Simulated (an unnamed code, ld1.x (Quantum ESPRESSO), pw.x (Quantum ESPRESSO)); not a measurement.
# Equation-of-state test of one ultrasoft potential (Mg)

ld1.x (Quantum ESPRESSO) 7.5 input, shortened:

```
&input
   title='Mg', zed=12., rel=1, dft='PBE', iswitch=3,
   config='[Ne] 3s2 3p0 3d-2'
 /
 &inputp
   pseudotype=3, tm=.true., lloc=-2, rcloc=3.35,
   nlcc=.true., new_core_ps=.true., rcore=2.45,
   which_augfun='PSQ', rmatch_augfun=2.25
 /
5
3S  1  0   2.00   0.00  2.65  2.85  0.0
3S  1  0   0.00   2.00  2.65  2.85  0.0
3P  2  1   0.00   0.00  2.95  3.50  0.0
3P  2  1   0.00   0.20  2.95  3.50  0.0
3D  3  2  -2.00  -0.15  2.55  2.75  0.0
 &test
   configts(1)='3s2 3p0'
 /
```

Atomic tests: cutoffs needed: 6 Ry and 6 Ry (the cutoffs (Ry, on a coarse ladder) from which the occupation-weighted sum of valence levels, in a spherical-Bessel basis at the reference potential, stays within 10 and 1 mRy of its value at 400 Ry); ghost test: no extra level below or beside the all-electron valence levels (s, p, d, f tested) (spherical-Bessel basis up to 400 Ry, 20 bohr box); largest excitation error: +52 meV (all-electron minus pseudo) for 3s0 3p1, out of 5 test configurations.

Crystal test: sc Mg in pw.x 7.5, no spin, 11³ k-points, Fermi–Dirac smearing 0.01 Ry, cutoffs 40/320 Ry. The lattice is a test structure that the element need not adopt, and mesh and smearing are coarse.

pw.x input:

```
&control
  calculation='scf', prefix='x', pseudo_dir='./', outdir='./tmp', tstress=.true., disk_io='none'
/
&system
  ibrav=0, nat=1, ntyp=1, ecutwfc=40, ecutrho=320, nbnd=8,
  occupations='smearing', smearing='fd', degauss=0.01
/
&electrons
  conv_thr=1e-09, mixing_beta=0.4, electron_maxstep=70
/
ATOMIC_SPECIES
Mg 1.0 Mg.UPF
CELL_PARAMETERS angstrom
  3.02905110 0.00000000 0.00000000
  0.00000000 3.02905110 0.00000000
  0.00000000 0.00000000 3.02905110
ATOMIC_POSITIONS crystal
Mg 0.0000 0.0000 0.0000
K_POINTS automatic
11 11 11 0 0 0
```

```bash
pw.x < Mg.scf.in > Mg.scf.out
```

Problem. How does the run end?

Solution. It converges; the pressure is 0.03 GPa against -0.17 GPa from all-electron LAPW. The largest radius (3.50 bohr) exceeds half the bond length (2.86 bohr), so the spheres overlap, which is one possible source of error among others. The log shows:

```
     number of electrons       =         2.00
     number of Kohn-Sham states=            8
     kinetic-energy cutoff     =      40.0000  Ry
     charge density cutoff     =     320.0000  Ry
     scf convergence threshold =      1.0E-09
     Exchange-correlation= PBE
     number of k points=    56  Fermi-Dirac smearing, width (Ry)=  0.0100
     iteration #  1     ecut=    40.00 Ry     beta= 0.40
     total energy              =      -1.96792839 Ry
     estimated scf accuracy    <       0.00324117 Ry
     iteration #  2     ecut=    40.00 Ry     beta= 0.40
     total energy              =      -1.96779304 Ry
     estimated scf accuracy    <       0.00109235 Ry
     iteration #  3     ecut=    40.00 Ry     beta= 0.40
     total energy              =      -1.96781208 Ry
     estimated scf accuracy    <       0.00000127 Ry
     iteration #  4     ecut=    40.00 Ry     beta= 0.40
     total energy              =      -1.96781231 Ry
     estimated scf accuracy    <       0.00000078 Ry
     iteration #  5     ecut=    40.00 Ry     beta= 0.40
     total energy              =      -1.96781232 Ry
     estimated scf accuracy    <          3.9E-09 Ry
     iteration #  6     ecut=    40.00 Ry     beta= 0.40
     total energy              =      -1.96781233 Ry
     estimated scf accuracy    <       0.00000002 Ry
     iteration #  7     ecut=    40.00 Ry     beta= 0.40
     the Fermi energy is     2.4602 ev
!    total energy              =      -1.96781233 Ry
     estimated scf accuracy    <          9.8E-11 Ry
     smearing contrib. (-TS)   =      -0.00190588 Ry
     The total energy is F=E-TS. E is the sum of the following terms:
     one-electron contribution =       1.09296560 Ry
     hartree contribution      =       0.00477807 Ry
     xc contribution           =      -1.08093921 Ry
     ewald contribution        =      -1.98271091 Ry
     convergence has been achieved in   7 iterations
          total   stress  (Ry/bohr**3)                   (kbar)     P=        0.29
     Message from routine punch:
     Nothing written, as per user request (disk_io='none')
```

Cost: one of the runs behind this needed 1.1 s of wall time on one thread of Arm Neoverse V1. The machine was shared with other jobs.
